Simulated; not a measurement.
input.yaml:

```yaml
crystal:
  lattice:
    - [0.0298368708, 3.7135243593, 3.6597869526]
    - [3.7325427191, 0.0134776991, 3.6761461243]
    - [3.7175935528, 3.7149343647, 0.0284268655]
  atoms:
    - { symbol: La, position: [0.0025993131, 0.0176519416, -0.0036589588] }
    - { symbol: Bi, position: [0.2474006869, 0.2323480584, 0.2536589588] }
basis:
  ecutwfc: 500
  ecutrho_ratio: 4
kpoints:
  mp_grid: { grid: [6, 6, 6] }
hamiltonian:
  xc: r2scan
scf:
  occupations: { method: gaussian, width: 0.05 }
output:
  forces: true
  stress: true
  eigenvalues: true
```

Launched as:
```sh
dft run input.yaml --threads 2 --pin off --max-ram 2662MiB --backend cpu --events-out ev --progress --plain --runs-dir out
```

This is a trial structure: such lanthanide and actinide compounds mostly take the rock-salt structure.

What the program printed, in part:

```
Pseudopotentials: kind: paw
Pseudopotential: La, paw, valence charge 11, recommended cutoff 500 eV (meta_gga), La.paw
Pseudopotential: Bi, paw, valence charge 15, recommended cutoff 500 eV (meta_gga), Bi.paw
Crystal: 2 atoms, lattice volume = 100.513 Å³
Basis set: ecut = 500 eV, 2591 PW (Γ), exchange–correlation on 160×160×160 points (64 copies of the dense FFT grid, shifted against one another)
Bands: 17, of which v1, the nominal top of the filled ones, is band 13 counted from 1 (12 counted from 0)
Symmetry: 1 space group operations
Space group: P1 (ITA 1), of the structure as read, at distance tolerance 4.6e-5 Å
k-points: 112 of 216 (time reversal used)
Initial density: superposition of atomic densities (neutral atoms: chi_scale 0, normalization atom), corrected by the library's trained network
Initial wavefunctions: pseudopotential atomic-orbital guess
Functional: x = r2scan, c = r2scan; τ floored in thin density (d = 2e-4 eV/Å³)
```

SCF trace (energy estimate counted from the last row):
| iteration | ΔE (eV) | density residual (eV) |
| --- | --- | --- |
| 1 | 1.3e-03 | 1.04e-1 |
| 2 | -2.9e-03 | 1.30e-2 |
| 3 | 4.4e-04 | 6.28e-4 |
| 4 | 4.2e-05 | 5.19e-5 |
| 5 | 2.0e-06 | 1.60e-6 |
| 6 | 0.000 | 1.92e-7 |
| 7 | 0.000 | 1.40e-8 |

```
SCF 1 converged in 7 iterations: F = -18677.187513 eV  dr2 = 1.40e-8
SCF converged after 7 iterations
Free energy (F): -18677.187513 eV
E sigma→0 (E₀):  -18677.187513 eV
Fermi energy:    6.384908 eV
--- Per-component energies (eV) ---
  E_band       = -261.798537
  E_kinetic    = 493.209156
  E_local      = -2489.261110  (includes V_loc(G=0)·N_el)
  E_nonlocal   = 652.356988
  E_hartree    = 868.422715
  E_xc         = -271.031771
  E_vxc        = -314.299120  (∫ρ·V_xc dr)
  E_paw        = -16127.337017  (= ΣΔE_a)
  E_vpaw       = -359.723780  (= ΣTr[D̂ρ^β])
  E_aug_tail   = -0.000282  (compensation charges beyond the density's cutoff)
  E_vtau       = 19.074433  (kinetic-family band-sum trace: ∫τ·v_τ [+ j·A + Jᵃ·Aᵃ] dr)
  E_ewald      = -1804.490251
  E_core_change = 0.944060  (= ΣΔE_core)
  E_smearing   =  0.000000  (= −TS)
--- Forces (eV/Å), atoms counted from 1 ---
  atom   1  La    -0.39377235    -0.03219934    -0.55602056
  atom   2  Bi     0.39374474     0.03219175     0.55598854
--- Stress (GPa, compression-positive) ---
        0.332328       1.614366      -0.142695
        1.614366       0.477909       1.081398
       -0.142695       1.081398       0.176206
  P = ⅓ Tr σ = 0.3288 GPa (3.288 kbar)
--- Band table (eV; the first three rows and the last of 112) ---
  k-point 0: bands = ["-28.1383", "-15.9289", "-15.9116", "-15.8914", "-15.8541", "-15.8520", "-11.3391", "-11.3249", "-11.3226", "-4.0634", "4.6237", "4.7098", "4.8185", "7.3017", "8.0623", "8.0639", "8.0689"]
  k-point 1: bands = ["-28.1374", "-15.9255", "-15.9054", "-15.8901", "-15.8540", "-15.8521", "-11.3716", "-11.3423", "-11.3325", "-3.9647", "4.4650", "4.7829", "4.8625", "7.6524", "8.0166", "8.0225", "8.0591"]
  k-point 2: bands = ["-28.1357", "-15.9194", "-15.8935", "-15.8863", "-15.8535", "-15.8523", "-11.4629", "-11.3538", "-11.3475", "-3.7711", "4.3192", "4.9438", "5.0328", "7.8579", "7.9609", "7.9884", "8.0436"]
  k-point 111: bands = ["-28.1349", "-15.9012", "-15.8935", "-15.8848", "-15.8555", "-15.8533", "-11.5279", "-11.3613", "-11.3564", "-3.6336", "4.3453", "5.0953", "5.2426", "7.8038", "7.9701", "7.9829", "7.9982"]
```

In short (r²SCAN): pressure 0.3 GPa, gap on the mesh 1.46 eV, largest force component 0.556 eV/Å.

Run time: 24 s on 2 threads of Arm Neoverse V1 (shared host), peak memory 0.66 GiB.

Kohn–Sham gaps of semilocal functionals lie under measured ones, often by a third or more. For elements this heavy, spin–orbit coupling would shift levels and gaps; it isn't included here.
